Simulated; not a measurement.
**Lu$_{6}$FeSb$_{2}$: reading a single point**

```yaml
crystal:
  lattice:
    - [7.91214, -0.05046, 0.06081]
    - [-3.99977, 6.96341, -0.21165]
    - [0.03132, -0.10780, 4.12482]
  atoms:
    - { symbol: Lu, position: [0.61540, 0.01817, 0.52469] }
    - { symbol: Sb, position: [0.37749, 0.38315, 0.51307] }
    - { symbol: Lu, position: [0.98812, 0.61522, 0.51068] }
    - { symbol: Sb, position: [0.31827, 0.66374, 0.02532] }
    - { symbol: Lu, position: [0.65335, 0.32099, 0.99547] }
    - { symbol: Lu, position: [0.23378, 0.00502, 0.01924] }
    - { symbol: Lu, position: [0.77407, 0.76782, 0.00386] }
    - { symbol: Lu, position: [0.96604, 0.21834, 0.03733] }
    - { symbol: Fe, position: [0.99973, 0.00576, 0.51535] }
```

Level: PBE, no spin polarisation; 420 eV; 3×3×5 (shifted by 0.5, 0.5, 0.5 steps) mesh; fermi-dirac occupations (width 0.1 eV); the program, fixed geometry.

**Question.** Describe some of the short contacts.

**Answer.** Lu–Fe at 2.74 Å: least valence density 0.27 e/Å³ and ELF 0.20 there. Lu–Lu at 2.93 Å: least valence density 0.19 e/Å³ and ELF 0.11 there. Sb–Fe at 3.00 Å: least valence density 0.21 e/Å³ and ELF 0.29 there. These are pseudo-fields; inside the PAW spheres they differ from the all-electron ones.

**Question.** Is there a gap?

**Answer.** It is a metal, with about 8.6 states/eV a cell as the mean within 0.25 eV of the Fermi level, mostly Lu d (62 %) and Fe d (17 %).

**Question.** Is the cell too large or too small?

**Answer.** The pressure is 2.2 GPa (compression positive), so with the atoms held at these fractions the cell would first expand; the forces are large, so a full relaxation may end otherwise. The principal stresses -1.8, 3.0, 5.4 GPa differ, so its shape would change too.

**Question.** Which atom feels the largest force, and which way?

**Answer.** The largest is on Lu8: 2.19 eV/Å, components (1.82, 1.22, -0.04). It makes 87° with the line to a nearest neighbour, Fe9 at 2.77 Å.

**Question.** Is it stable against the elements?

**Answer.** -0.08 eV an atom against the elements' usual phases (free molecules for gases, crystals otherwise, with no correction for O₂ or N₂), so it is bound against them; other compounds may still compete. Relaxing would lower it.

Origin: a cell with a point defect, so it need not be a known compound. Caveats: no spin polarisation, so a magnetic state may lie lower; the k mesh is coarse if the cell is a metal; atoms or cell far from equilibrium.

Cost: the run behind this (9 atoms in its input) took 2.4 min of wall time on 2 threads (processor not recorded). The program was a development build.
